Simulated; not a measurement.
**CeO in the zincblende structure**

Method: PBE, scalar-relativistic; collinear spin; PAW, 420 eV, 12×12×12 k-mesh, Gaussian smearing of 0.05 eV; PAW files: the program's generated set soft_2.

```cif
data_structure
_symmetry_space_group_name_H-M 'P 1'
_symmetry_Int_Tables_number 1
_cell_length_a 3.8843
_cell_length_b 3.8843
_cell_length_c 3.8843
_cell_angle_alpha 60.000
_cell_angle_beta 60.000
_cell_angle_gamma 60.000
_cell_volume 41.44
loop_
_atom_site_label
_atom_site_type_symbol
_atom_site_fract_x
_atom_site_fract_y
_atom_site_fract_z
_atom_site_occupancy
Ce1 Ce 0.00000 0.00000 0.00000 1
O1 O 0.25000 0.25000 0.25000 1
```

This is a trial structure made by placing the elements on a prototype's sites, so it needn't be the stable form.

Magnetic state: ferromagnetic, site spin moments Ce -1.05 μB.

Q: Which orbitals carry the states at the Fermi level, and how many states are there?

A: Within 0.1 eV of it: Ce 4f 86 %, Ce 5d 10 % (shares among the projected shells; no valence p shell of Ce is among them). The Fermi level sits on a steep edge: the density of states is 4.0, 1.0 and 2.1 states/eV per cell at −0.1, 0 and +0.1 eV.

Density of states (tetrahedra, averaged over 0.5 eV; states/eV per cell of 2 atoms; energy in eV from the Fermi level; projections on Löwdin-orthogonalised atomic orbitals, summed over sites):

```
    E  total  Ce 4f down  Ce 4f up  O 2p  Ce 5d down  Ce 5d up
-6.10    0.6         0.0       0.0   0.4         0.1       0.0
-5.60    3.5         0.1       0.0   2.5         0.4       0.3
-5.10    4.2         0.0       0.1   3.2         0.3       0.4
-4.60    3.6         0.1       0.1   3.0         0.2       0.2
-4.10    0.1         0.0       0.0   0.1         0.0       0.0
-3.60    0.0         0.0       0.0   0.0         0.0       0.0
-3.10    0.0         0.0       0.0   0.0         0.0       0.0
-2.60    0.0         0.0       0.0   0.0         0.0       0.0
-2.10    0.0         0.0       0.0   0.0         0.0       0.0
-1.60    0.1         0.0       0.0   0.0         0.0       0.0
-1.10    0.4         0.2       0.0   0.0         0.1       0.0
-0.60    1.7         0.6       0.0   0.0         0.8       0.0
-0.10    2.4         1.8       0.0   0.1         0.4       0.0
 0.40    9.5         7.2       1.0   0.1         0.3       0.7
 0.90   11.6         3.0       7.3   0.2         0.3       0.6
 1.40    6.1         0.7       4.0   0.3         0.6       0.3
 1.90    1.8         0.1       0.5   0.1         0.4       0.5
 2.40    2.3         0.0       0.6   0.2         0.4       0.8
 2.90    1.4         0.0       0.1   0.1         0.7       0.3
 3.40    1.5         0.0       0.1   0.1         0.5       0.8
 3.90    1.2         0.0       0.0   0.1         0.4       0.6
 4.40    1.0         0.0       0.0   0.1         0.4       0.3
 4.90    1.7         0.0       0.0   0.1         0.7       0.5
 5.40    2.8         0.0       0.0   0.3         1.5       0.7
 5.90    2.8         0.0       0.0   0.3         0.7       1.3
```

For elements this heavy, spin–orbit coupling would shift levels and gaps; it isn't included here. The run wasn't fully tested for a lower electronic state. Site moments are of spin, integrated over atomic spheres.

The state of the open shells isn't shown to be the lowest, and forces and pressures are less sure for it.

The run behind this (2 atoms in its input, 2 SCF iterations) took 35 s of wall time on 2 threads of Arm Neoverse V1, with a peak memory of 0.48 GiB. The command was `dft run input.yaml --threads 2 --pin off --max-ram 2662MiB --backend cpu --events-out ev --progress --plain --runs-dir out`. The host was shared with other jobs. The program was a development build.
